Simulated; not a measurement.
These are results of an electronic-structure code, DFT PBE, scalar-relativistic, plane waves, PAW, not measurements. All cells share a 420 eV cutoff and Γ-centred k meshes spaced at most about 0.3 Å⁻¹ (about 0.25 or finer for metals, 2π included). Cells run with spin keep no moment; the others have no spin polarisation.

These are static total energies at zero pressure.

Two relaxed structures of Ti₂Te₂Pt:

A.

```
CELL_PARAMETERS angstrom
3.81085 0.00000 0.00000
0.00000 3.81085 0.00000
0.00000 0.00000 7.67104
ATOMIC_POSITIONS crystal
Ti 0.50000 0.00000 0.50000
Ti 0.00000 0.50000 0.50000
Te 0.50000 0.50000 0.77715
Te 0.50000 0.50000 0.22285
Pt 0.00000 0.00000 0.00000
```

B.

```
CELL_PARAMETERS angstrom
4.99098 0.00000 0.00000
-2.49549 4.32232 0.00000
0.00000 0.00000 5.51951
ATOMIC_POSITIONS crystal
Ti 0.33333 0.66667 0.50000
Ti 0.66667 0.33333 0.50000
Te 0.33333 0.66667 0.00000
Te 0.66667 0.33333 0.00000
Pt 0.00000 0.00000 0.50000
```

Question: Which form is favoured at zero pressure, and by what margin per atom?

Answer: A is lower, by 47 meV/atom. A has space group P4/mmm (No. 123), 22.3 Å³/atom and no gap on its mesh; B has space group P6/mmm (No. 191), 23.8 Å³/atom and no gap. Counting Te atoms around Pt and Ti (those within 1.25 times the shortest such distance or 1.15 times the sum of covalent radii; the shortest distance is added where it is long for a bond), A has Ti 4, Pt 8 and B has Ti 2, Pt 12 from 4.0 Å. B holds Te–Te nets (shortest 2.88 Å); in A the shortest Te–Te distance is 3.42 Å. The denser one is the lower, and pressure would at first widen the difference. Even the lower one lies +0.22 eV/atom against the reference forms of the elements (uncorrected), so neither is stable at this level. In A, Ti has 4 Ti at 2.69 Å and 4 Te at 2.85 Å; Te has 4 Ti at 2.85 Å and 4 Pt at 3.19 Å; Pt has 8 Te at 3.19 Å. In B, around Ti lie 2 Te at 2.76 Å, 3 Ti at 2.88 Å and 3 Pt at 2.88 Å; around Te lie 2 Ti at 2.76 Å and 3 Te at 2.88 Å; Pt is surrounded by 6 Ti at 2.88 Å. Both come from invented guesses. The lowest form computed isn't among them: it has space group P-3m1 (No. 164), 25.6 Å³/atom and lies 0.72 eV/atom below the best shown.

Spin–orbit coupling, which can matter for Pt and Te, is left out. Cells relaxed within their symmetry can be saddle points. Some types were kept out of the candidates beforehand, so the set may lack a known form.
